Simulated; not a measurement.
Charge transition levels of F started on a N site in β-Si3N4 (first site at 0.333, 0.667, 0.417 in fractions of the cell)

Supercell of 42 atoms (a = 7.625 Å, b = 7.625 Å, c = 8.731 Å, α = 90.00°, β = 90.00°, γ = 120.00°), the single k point (¼, ¼, ¼) without its symmetry partners, the program with PAW and plane waves, without spin–orbit coupling. Each charge state was relaxed with PBEsol; other functionals are single points on PBEsol atoms; where several starts ran, each row takes the lowest. The valence top and gap of the host come from its small cell on a dense mesh, with the band extrema sought between the mesh points, lined up by the mean potential. Energies hold the monopole and alignment terms (assumed dielectric constant 8) and put the Fermi level at the host's valence top.

PBEsol (host gap 4.19 eV):

| charge | energy less that of q = +2 (eV) | moment (μB) | nearest atoms to the placed atom or the middle of the vacant sites (Å) |
| --- | --- | --- | --- |
| +2 | 0.000 | 0 (no spin) | Si 1.87, Si 1.87, Si 2.40, N 2.66 |
| +1 | 1.957 | 1.0 | Si 1.78, Si 1.80, Si 2.44, N 2.45 |
| 0 | 3.446 | 0 (no spin) | Si 1.65, Si 2.14, Si 2.22, N 2.39 |
| −1 | 7.152 | 1.0 | Si 1.79, Si 1.89, N 2.21, N 2.26 |

Question: Where do the PBEsol transition levels lie? A level (q/q′) is [E(q′) − E(q)]/(q − q′).

Answer: Among the charges computed, from the valence top: (+2/0) at 1.72 eV; (0/−1) at 3.71 eV. The state +1 is never the lowest among those computed.

HSE06 (host gap 5.76 eV):

```tsv
charge	energy less that of q = +2 (eV)	moment (μB)	nearest atoms to the placed atom or the middle of the vacant sites (Å)
+2	0.000	0 (no spin)	Si 1.87, Si 1.87, Si 2.40, N 2.66
+1	2.796	1.0	Si 1.78, Si 1.80, Si 2.44, N 2.45
0	5.405	0 (no spin)	Si 1.65, Si 2.14, Si 2.22, N 2.39
−1	10.226	1.0	Si 1.79, Si 1.89, N 2.21, N 2.26
```

Question: Where do the HSE06 transition levels lie? A level (q/q′) is [E(q′) − E(q)]/(q − q′).

Answer: Among the charges computed, from the valence top: (+2/0) at 2.70 eV; (0/−1) at 4.82 eV. The state +1 is never the lowest among those computed.

Question: By HSE06 the formation energies against the elements at the valence top are -2.75 eV (q = +2), 0.04 eV (q = +1), 2.65 eV (q = 0), 7.47 eV (q = −1). Which of these states is stable with the Fermi level 2.88 eV above the valence top?

Answer: E(q) + q·E_F gives 3.01 eV (q = +2), 2.92 eV (q = +1), 2.65 eV (q = 0), 4.59 eV (q = −1), so q = 0.

Each state relaxed from few starts and may have missed a lower structure; the structure can change with the charge, also beyond the atoms listed.

Fluorine brings two more valence electrons than the nitrogen it replaces, so the defect is nominally a double donor, but a deep one: the (+2/0) level lies near mid-gap with both functionals. It should therefore compensate holes rather than supply free electrons. The (0/−1) level, in the upper part of the gap, also allows electron trapping.

The missing +1 window is negative-U behaviour, in which relaxation and electron pairing outweigh the repulsion between the two added electrons. The geometry fits this. In the +2 state fluorine bridges two silicon atoms with stretched contacts of 1.87 Å, whereas in the neutral state it has one short Si–F bond of 1.65 Å. The two electrons then probably pair on the silicon atoms that fluorine has largely released, much as at a nitrogen vacancy. The preference is weaker in HSE06, where +1 comes close to stability at the crossing, so its absence there is less secure than the deep donor character. An open-shell neutral state, which might lie lower, remains untested.

Time and hardware: 17 of the runs behind this (inputs of 2 to 42 atoms) needed 2.1 s to 2 min of wall time each (median 33 s), on 2 to 8 threads of Arm Neoverse V2 (where recorded), plus one NVIDIA GB300 GPU for 3 of the runs. For example: PBEsol single point (5 runs, 2 to 42 atoms), 2.1 to 6.9 s each on 7 to 8 threads, plus one NVIDIA GB300 GPU for 2 of the runs; HSE06 single point (8 runs, 2 to 42 atoms), 4.6 to 74 s each on 2 to 8 threads, plus one NVIDIA GB300 GPU for one of the runs; PBEsol relaxation (3 runs, 42 atoms), 29 s to 2 min each on 7 threads. Launch command of the longest: `dft run in.yaml --threads 7 --pin off --max-ram 13300MiB --runs-dir r --events-out ev --progress --plain`. This isn't a like-for-like benchmark. Some machines were shared with other jobs. The program was a development build.
